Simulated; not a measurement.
This guess for SnPb₅S₆ is about to be relaxed.

Space group P4/mmm (No. 123). a = 4.246 Å, b = 4.246 Å, c = 18.013 Å, α = 90.00°, β = 90.00°, γ = 90.00°
```tsv
atom	site	symmetry	x	y	z
Sn	1b	4/mmm	0.0000	0.0000	0.5000
Pb	2g	4mm	0.0000	0.0000	0.1667
Pb	2h	4mm	0.5000	0.5000	0.3333
Pb	1c	4/mmm	0.5000	0.5000	0.0000
S	1a	4/mmm	0.0000	0.0000	0.0000
S	2h	4mm	0.5000	0.5000	0.1667
S	2g	4mm	0.0000	0.0000	0.3333
S	1d	4/mmm	0.5000	0.5000	0.5000
```

Computed with an electronic-structure code, DFT PBE, scalar-relativistic, plane waves, PAW. Cutoff 420 eV, Gaussian smearing, Γ-centred meshes. Cell and atoms relax on a converged mesh. The steps can't lower the symmetry of their start. No spin polarisation.

A guess keeps its type if space group and coordination stay and the shape of the cell changes little (axis ratios within about 15 %, angles within 6°); the volume may change.

Question: Does this structure survive the relaxation?

Answer: It keeps its type. The symmetry stays P4/mmm (No. 123). The volume per atom shrinks by 0.9 %, from 27.1 to 26.8 Å³. The shortest distance goes from 3.00 Å (Pb–S and Sn–S) to 2.93 Å (Sn–S). The ratio c/a of the conventional cell changes by a factor of 1.00. Counting neighbours within 15 % of an atom's shortest distance, the start has Pb 6, S 6, Sn 6 and the end Pb 6, S 6, Sn 6.

The last run used an 8×8×2 mesh (in the run's order of axes) for its 12-atom cell and Gaussian smearing of 0.01 eV. Spin–orbit coupling, which can matter for Pb, is left out. Symmetry constrained the relaxation, so the result can be a saddle point.

Wall-clock times with 12 atoms in the input, where recorded: PBE single point, 4.5 s; PBE cell relaxation (2 runs), 54 to 79 s each. They ran on one thread of Intel Xeon 6975P-C (Granite Rapids). Launch command: `dft run input.yaml --threads 1 --pin off --max-ram 2560MiB --backend cpu --events-out ev --progress --plain --runs-dir out`. This isn't a like-for-like benchmark. The hosts were shared with other jobs. The program was a development build.
